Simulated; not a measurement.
# Structures of Be₂Sb₃: which is lowest?

Plane-wave DFT with scalar-relativistic PAW potentials, cutoff 420 eV, Γ-centred meshes chosen by cell and gap, Gaussian smearing with energies taken to zero width. Every cell was relaxed (cell and atoms) in a run of its own, within the symmetry of its start. Functional: PBE.

Relaxed structures (starts from databases or built by putting these elements on another compound's sites):
A. Pn-3m, 10 atoms in the computed cell, a = 6.217 Å; sites (symmetry × multiplicity) Be .-3m × 4, Sb -42.m × 6; start: built
B. P-3m1, 5 atoms in the computed cell, a = 4.073 Å, c = 7.610 Å; sites (symmetry × multiplicity) Be 3m. × 2, Sb -3m. × 1 + 3m. × 2; start: built

Rank them by energy. Could pressure change the order?

| structure | group | E − E(lowest) (meV/atom) | V (Å³/atom) | gap on mesh (eV) |
| --- | --- | --- | --- | --- |
| B | P-3m1 | 0.0 | 21.86 | 0.00 |
| A | Pn-3m | 86 | 24.03 | 0.00 |

B is lowest, 86 meV/atom under A. The lowest is also the densest of these, so pressure wouldn't bring one of the others in at first order. Other structures may lie lower than all of these, and vibrations aren't counted.

Spin-orbit coupling is left out, which matters for the bands of heavy elements.

Timing: of two timed runs behind this (PBE cell relaxation; inputs of 5 to 10 atoms), the shorter took 2.4 min of wall time and the longer 2.6 min, on one thread of Intel Xeon Platinum 8259CL (Skylake/Cascade Lake). The hosts were shared with other jobs. The program was a development build.
